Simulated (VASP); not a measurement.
# Re (an interface model): single point with LDA

The system is Re (an interface model).

```
Re
1.0
     2.74164    0.00000    0.00000
    -1.37082    2.37433    0.00000
     0.00000    0.00000   26.55030
Re
12
Direct
  0.00000 0.00000 0.99989
  0.33333 0.66667 0.08384
  0.00000 0.00000 0.16616
  0.33333 0.66667 0.25011
  0.66667 0.33333 0.33322
  0.00000 0.00000 0.41717
  0.66667 0.33333 0.49950
  0.00000 0.00000 0.58345
  0.33333 0.66667 0.66655
  0.66667 0.33333 0.75050
  0.33333 0.66667 0.83283
  0.66667 0.33333 0.91678
```

The cell was built by a generator and needn't be a form met in nature.

| Item | Value |
| --- | --- |
| Program | VASP 6.6.1 |
| Task | single point |
| Functional | LDA |
| Potentials or basis | VASP PAW LDA potentials, release 64 (Re) |
| Cutoff | 520 eV |
| k mesh | 19 × 19 × 3 |
| Occupations | methfessel-paxton, width 0.1 eV |
| Spin | no spin polarisation |

```yaml
Pressure: -0.2 GPa
Largest_force: 0.007 eV/Å
Band_gap_on_the_k_mesh: none (metal or under the smearing width)
```

Forces in eV/Å, atoms in the order of the input:
```
Re   0.000  0.000 -0.007
Re   0.000  0.000  0.004
Re   0.000  0.000 -0.004
Re   0.000  0.000  0.007
Re   0.000  0.000 -0.007
Re   0.000  0.000  0.004
Re   0.000  0.000 -0.004
Re   0.000  0.000  0.007
Re   0.000  0.000 -0.007
Re   0.000  0.000  0.004
Re   0.000  0.000 -0.004
Re   0.000  0.000  0.007
```

Stress tensor (GPa, compression positive):
```
-0.25  0.00  0.00
 0.00 -0.25  0.00
 0.00  0.00  0.02
```

Levels at points of the mesh, in eV from the Fermi level:
```tsv
k point	band 37	band 38	band 39	band 40	band 41	band 42	band 43	band 44	band 45	band 46
(0.00, 0.00, 0.00)	-1.62	-1.62	-1.62	-1.38	-1.38	-1.15	-1.15	-1.15	-1.15	-0.24
```

It took 10 min on 4 MPI ranks on Intel(R) Xeon(R) Platinum 8488C (Sapphire Rapids) (shared host), peak memory 0.72 GiB a rank.

The run has no spin-orbit coupling, so splittings on Re are missing.
